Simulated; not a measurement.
Runs of the program on TePd. The structure is cubic, space group Pm-3m (No. 221). Conventional cell: a = 3.631 Å, b = 3.631 Å, c = 3.631 Å, α = 90.00°, β = 90.00°, γ = 90.00°. Pd (site symmetry m-3m) is surrounded by 8 Te at 3.14 Å. Te (site symmetry m-3m) has 8 Pd at 3.14 Å as nearest neighbours. Measurements of this composition are mostly on another form, of space group No. 194.

| level | gap on the mesh (eV) | pressure (GPa) | relaxed volume (Å³/atom) |
| --- | --- | --- | --- |
| PBEsol | none | 0.0 | (a) |
| PBEsol+D3(BJ)-ATM | none | 0.0 | 18.90 |
| PBEsol+D3(BJ) | none | 0.0 | 18.76 |
| PBEsol+D4 | none | 0.0 | 19.11 |

Alike in all rows: task relaxation of cell and atoms; potentials or basis built-in PAW; no spin polarisation; cell relaxed; k mesh 7 × 7 × 7; cutoff (eV) 420; smearing fermi-dirac 0.05 eV.

Task: Estimate the missing entries.

Result: (a) 19.52.

Caveats: the volume moved by over 15 %; the plane-wave basis is chosen anew once the cell has moved, so the energies of steps on either side of that aren't comparable; the PAW data sets come from PBE, with cores solved anew for the run's functional, which leaves a small shift of forces and pressure; pairwise dispersion overbinds metals, which lowers pressure and volume (some runs).

A k mesh can miss the band edges, and the runs leave out spin-orbit coupling on Pd, Te.

A gap of «none» marks a metal or a gap under the smearing width.

Timing: 4 timed runs behind this (inputs of 2 atoms) took 4.8 to 5.8 s of wall time each, on 2 threads of Arm Neoverse V2. For example: PBEsol+D3(BJ) cell relaxation, 4.8 s; PBEsol cell relaxation, 4.9 s; PBEsol+D4 cell relaxation, 5.8 s. This isn't a like-for-like benchmark. The hosts were shared, and the program was a development build.
